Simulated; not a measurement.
# WSe2: the cell at several levels of theory, part 2 of 2

The system is a WSe2 bilayer, stacking AA, a generated structure that needn't be the ground state.

Plane waves. Earlier steps stand in the parts before.

## 3. Relaxation with r2SCAN+rVV10

Start: the result of step 2.

File input.yaml:

```yaml
crystal:
  lattice:
    - [3.2823861608, 0.0, 0.0]
    - [-1.6411930804, 2.8426298003, 0.0]
    - [0.0, 0.0, 44.8155508752]
  atoms:
    - { symbol: W, position: [0.3333333333, 0.6666666667, 0.23411473] }
    - { symbol: Se, position: [0.6666666667, 0.3333333333, 0.2717018303] }
    - { symbol: Se, position: [0.6666666667, 0.3333333333, 0.1965057891] }
    - { symbol: W, position: [0.3333333333, 0.6666666667, 0.3906683967] }
    - { symbol: Se, position: [0.6666666667, 0.3333333333, 0.4282773376] }
    - { symbol: Se, position: [0.6666666667, 0.3333333333, 0.3530812964] }
  periodic: [true, true, false]
kpoints:
  mp_grid: { grid: [12, 12, 1] }
hamiltonian:
  xc: r2scan
  dispersion: rvv10
scf:
  occupations: { method: fermi_dirac, width: 0.02 }
relax:
  f_tol: 0.005
  cell: {}
```

The program printed, shortened:

```text
[...]
Pseudopotentials: kind: paw
Pseudopotential: W, paw, valence charge 14, recommended cutoff 500 eV (meta_gga), W.paw
Pseudopotential: Se, paw, valence charge 16, recommended cutoff 500 eV (meta_gga), Se.paw
Functional definition: r2SCAN+rVV10
[...]
Crystal: 6 atoms, lattice volume = 418.156 Å³
Basis set: ecut = 500 eV, 10453 PW (Γ), exchange–correlation on 108×108×1500 points (64 copies of the dense FFT grid, shifted against one another)
Bands: 56, of which v1, the nominal top of the filled ones, is band 46 counted from 1 (45 counted from 0)
Symmetry: 12 space group operations
Space group: P-6m2 (ITA 187), of the structure as read, at distance tolerance 7.5e-5 Å
k-points: 19 of 144 (time reversal used)
[...]
rVV10 density: all electrons in the spheres
[...]
  P = ½ c Tr σ = 0.0166 N/m
--- Band table (eV; the first three rows and the last of 19) ---
[...]
--- Relaxed structure (5 steps of the walk, 4 accepted, 1 SCFs on fresh bases) ---
  F+E_penalty+E_count = -42699.69695571 eV   max|allowed force component| = 8.492e-4 eV/Å   (the final SCF, on the basis selected at the relaxed cell)
  cell:  # Å, volume = 422.1303 Å³
    - [3.2979462254568634, 0.0, 0.0]
    - [-1.6489731127284317, 2.8561052115606453, 0.0]
    - [0.0, 0.0, 44.8155508752]
  atoms:
    - { symbol: W, position: [0.3333333333333333, 0.6666666666666666, 0.23211457184698273] }
    - { symbol: Se, position: [0.6666666666666665, 0.3333333333333333, 0.26928688097424275] }
    - { symbol: Se, position: [0.6666666666666665, 0.3333333333333333, 0.19496155854058433] }
    - { symbol: W, position: [0.3333333333333333, 0.6666666666666666, 0.3926685548530172] }
    - { symbol: Se, position: [0.6666666666666665, 0.3333333333333333, 0.4298215681594157] }
    - { symbol: Se, position: [0.6666666666666665, 0.3333333333333333, 0.35549624572575733] }
```

It took 62 s on 1 × NVIDIA H100 80GB HBM3 with 2 threads of AMD EPYC 7R13 (Zen 3), shared host; peak host memory 1.6 GiB.

The path of the relaxation:

```
step  energy change (meV/atom)  largest force (eV/Å)  area (Å²/atom)
   1                       0.0                0.3055           1.555
  2*                       5.5                0.5885           1.599
   3                      -3.2                0.0140           1.569
   4                      -3.2                0.0136           1.571
   5                      -3.2                0.0008           1.570
   6                      -3.3                0.0008           1.570
```

A star marks a trial step that the optimiser took back.

The table lists every geometry solved, with passes on a fresh basis, whose energies don't compare exactly with the rows above.

|  | before | after | change |
| --- | --- | --- | --- |
| a (Å) | 3.282 | 3.298 | +0.47 % |
| area (Å²/atom) | 1.555 | 1.570 | +0.95 % |
| shortest distance (Å) | 2.536 | 2.529 | -0.24 % |
| thickness (Å) | 10.387 | 10.525 | +0.138 Å |

## 4. PBE-D4: cell and atoms

input.yaml, as its differences from that of step 3:

```diff
@@ -16,4 +16,4 @@
 hamiltonian:
-  xc: r2scan
-  dispersion: rvv10
+  xc: pbe
+  dispersion: d4
 scf:
```

The program printed, shortened:

```text
[...]
Pseudopotentials: kind: paw
Pseudopotential: W, paw, valence charge 14, recommended cutoff 420 eV (normal), W.paw
Pseudopotential: Se, paw, valence charge 16, recommended cutoff 420 eV (normal), Se.paw
Functional definition: PBE
[...]
Crystal: 6 atoms, lattice volume = 418.156 Å³
Basis set: ecut = 420 eV, 8321 PW (Γ), exchange–correlation on 48×48×600 points (8 copies of the dense FFT grid, shifted against one another)
Bands: 56, of which v1, the nominal top of the filled ones, is band 46 counted from 1 (45 counted from 0)
Symmetry: 12 space group operations
Space group: P-6m2 (ITA 187), of the structure as read, at distance tolerance 7.5e-5 Å
k-points: 19 of 144 (time reversal used)
[...]
SCF iter   1: F=—  HF=-42651.735105 eV  |F-HF|=—  |Δ(HF+E_count)|=         —  Δρ=2.61e-3  dr2=7.02e-2  ethr=1.77e-3  ⟨swp⟩=16.3  Hψ=6115  notcnv=0
[...]
  ° read free of the cell's end (the report's vacuum.weakly_bound_levels)
--- Relaxed structure (3 steps of the walk, 2 accepted, 1 SCFs on fresh bases) ---
  F+E_penalty+E_count = -42651.74277952 eV   max|allowed force component| = 3.839e-3 eV/Å   (the final SCF, on the basis selected at the relaxed cell)
  cell:  # Å, volume = 417.3237 Å³
    - [3.2791164864990017, 0.0, 0.0]
    - [-1.6395582432495008, 2.839798179276508, 0.0]
    - [0.0, 0.0, 44.8155508752]
  atoms:
    - { symbol: W, position: [0.3333333333333333, 0.6666666666666666, 0.2338869188432541] }
    - { symbol: Se, position: [0.6666666666666665, 0.3333333333333333, 0.2715030505152568] }
    - { symbol: Se, position: [0.6666666666666665, 0.3333333333333333, 0.19626187525937802] }
    - { symbol: W, position: [0.3333333333333333, 0.6666666666666666, 0.3908962078567459] }
    - { symbol: Se, position: [0.6666666666666665, 0.3333333333333333, 0.42852125144062203] }
    - { symbol: Se, position: [0.6666666666666665, 0.3333333333333333, 0.3532800761847433] }
```

It took 34 s on 1 × NVIDIA H100 80GB HBM3 with 2 threads of AMD EPYC 7R13 (Zen 3), shared host; peak host memory 1.4 GiB.

Step by step:

```
step  energy change (meV/atom)  largest force (eV/Å)  area (Å²/atom)
   1                       0.0                0.0103           1.555
  2*                       0.0                0.0164           1.551
   3                       0.0                0.0038           1.552
   4                       0.0                0.0038           1.552
```

A star marks a trial step that the optimiser took back.

The table lists every geometry solved, with passes on a fresh basis, whose energies don't compare exactly with the rows above.

|  | before | after | change |
| --- | --- | --- | --- |
| a (Å) | 3.282 | 3.279 | -0.10 % |
| area (Å²/atom) | 1.555 | 1.552 | -0.20 % |
| shortest distance (Å) | 2.536 | 2.535 | -0.02 % |
| thickness (Å) | 10.387 | 10.409 | +0.022 Å |

## 5. All levels compared

What follows sums up all 2 parts.

| level | a (Å) | area (Å²/atom) | SCF geometries |
| --- | --- | --- | --- |
| PBE-D3(BJ) | 3.282 | 1.555 | 8 |
| r2SCAN+rVV10 | 3.298 | 1.570 | 6 |
| PBE-D4 | 3.279 | 1.552 | 4 |

What this shows: From the start to the first minimum the area moved by -25.7 %. The area runs from PBE-D4 (least) to r2SCAN+rVV10 (most), a spread of 1.2 %, or 0.6 % in length if all axes shared it alike.
